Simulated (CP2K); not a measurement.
**CoO under changes of volume**

One of the cells (8.493 Å³/atom); the others are scaled copies at fixed shape and fractional positions:

```xyz
2
Lattice="2.5705 0.0000 0.0000 0.0000 2.5705 0.0000 0.0000 0.0000 2.5705" Properties=species:S:1:pos:R:3 pbc="T T T"
Co    0.0000    0.0000    0.0000
O     1.2853    1.2853    1.2853
```

Measurements of this composition are mostly on another form, of space group No. 225.

| Item | Value |
| --- | --- |
| Program | CP2K 2026.2 |
| Functional | PBE |
| Potentials or basis | POTENTIAL_UZH Co GTH-PBE-q17, O GTH-PBE-q6; TZVP-MOLOPT-PBE-GTH basis |
| Density cutoff | 11565 eV |
| k mesh | 10 × 10 × 10 |
| Occupations | fermi-dirac, width 0.05 eV |
| Spin | collinear spin, ferromagnetic start |
| Starting moments | [3.0, 0.0] μB |

```csv
volume (Å³/atom),energy over the lowest point (meV/atom),pressure (GPa)
7.983,?,?
8.153,60.43,24.4
8.323,38.06,18.5
8.493,21.64,13.3
8.662,10.44,8.7
8.832,3.49,4.9
9.002,0.00,1.5
```

Problem. What does the run at 7.983 Å³/atom give?

Solution. Energy over the lowest point 89.48 meV/atom; pressure 31.0 GPa.

Worked out: A Birch-Murnaghan fit of order 3 (a polynomial in V^(-2/3)) to the other rows has its minimum at 9.12 Å³/atom, just outside them, with B0 = V·E''(V) = 130 GPa (rough, since the energies scatter). It gives 90.02 meV/atom at 7.983 Å³/atom, against the run's 89.48, and -dE/dV = 31.6 GPa, against 31.0.

Energies are extrapolated to zero smearing.

Caveats: the basis of atomic orbitals isn't converged, which shifts pressures, moduli and gaps; a cell with one magnetic atom can't hold antiferromagnetic order, which such compounds often take.

Time and hardware: 7 timed runs behind this (PBE single point; inputs of 2 atoms) took 2.1 to 5 min of wall time each (median 2.8 min), on one thread of Arm Neoverse V2. Launch command: `OMP_NUM_THREADS=1 cp2k.psmp -i coo_eos.inp -o coo_eos.out`. The hosts were shared, so the times are rough.
